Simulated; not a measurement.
All numbers below come from DFT PBE, scalar-relativistic, plane waves, PAW. Cutoff 420 eV, Γ-centred meshes of about 0.25 Å⁻¹ or finer for metals and 0.3 Å⁻¹ for insulators (2π included), Gaussian smearing. No spin polarisation.

These are static total energies at zero pressure.

Compare these two cells of ZnGe2N4, each relaxed at this level.

A.

```cif
data_structure
_symmetry_space_group_name_H-M 'P-42m'
_symmetry_Int_Tables_number 111
_cell_length_a 4.2831
_cell_length_b 4.2831
_cell_length_c 4.9415
_cell_angle_alpha 90.000
_cell_angle_beta 90.000
_cell_angle_gamma 90.000
_cell_volume 90.65
loop_
_atom_site_label
_atom_site_type_symbol
_atom_site_symmetry_multiplicity
_atom_site_Wyckoff_symbol
_atom_site_fract_x
_atom_site_fract_y
_atom_site_fract_z
_atom_site_occupancy
Zn1 Zn 1 a 0.00000 0.00000 0.00000 1
Ge1 Ge 2 f 0.00000 0.50000 0.50000 1
N1 N 4 n 0.24633 0.24633 0.27752 1
```

B.

```cif
data_structure
_symmetry_space_group_name_H-M 'P2_1/m'
_symmetry_Int_Tables_number 11
_cell_length_a 8.2230
_cell_length_b 3.1046
_cell_length_c 8.4228
_cell_angle_alpha 90.000
_cell_angle_beta 118.705
_cell_angle_gamma 90.000
_cell_volume 188.60
loop_
_atom_site_label
_atom_site_type_symbol
_atom_site_symmetry_multiplicity
_atom_site_Wyckoff_symbol
_atom_site_fract_x
_atom_site_fract_y
_atom_site_fract_z
_atom_site_occupancy
Zn1 Zn 2 e 0.59843 0.75000 0.82981 1
Ge1 Ge 2 e 0.23894 0.75000 0.41968 1
Ge2 Ge 2 e 0.83379 0.25000 0.23282 1
N1 N 2 e 0.32827 0.75000 0.67024 1
N2 N 2 e 0.68707 0.25000 0.98580 1
N3 N 2 e 0.31136 0.25000 0.35279 1
N4 N 2 e 0.97788 0.75000 0.30877 1
```

Task: Which would you expect to be lower, and how large is the difference?

Result: B is lower, by 33 meV/atom. A has space group P-42m (No. 111), 13.0 Å³/atom and no gap on its mesh; B has space group P2_1/m (No. 11), 13.5 Å³/atom and no gap. Counting N atoms around Ge and Zn (those within 1.25 times the shortest such distance or 1.15 times the sum of covalent radii, 1.27 where that leaves under three), A and B both have Zn 4, Ge 4. The lower one is the more open, so pressure narrows the difference. Even the lower one lies +0.46 eV/atom against the reference forms of the elements (uncorrected), so neither is stable at this level. Both come from trial cells of a structure search, whose lowest cell (P1, 11.7 Å³/atom) lies 172 meV/atom below the lower of the two.

Cells relaxed within their symmetry can be saddle points. Some types were kept out of the candidates beforehand, so the set may lack a known form.

Time and hardware: 3 of the runs behind this (PBE cell relaxation; inputs of 7 to 14 atoms) took 68 s to 6.6 min of wall time each, on one thread of Intel Xeon 6975P-C (Granite Rapids). Launch command: `dft run input.yaml --threads 1 --pin off --max-ram 2560MiB --backend cpu --events-out ev --progress --plain --runs-dir out`. The hosts were shared, so the times are rough. The program was a development build.
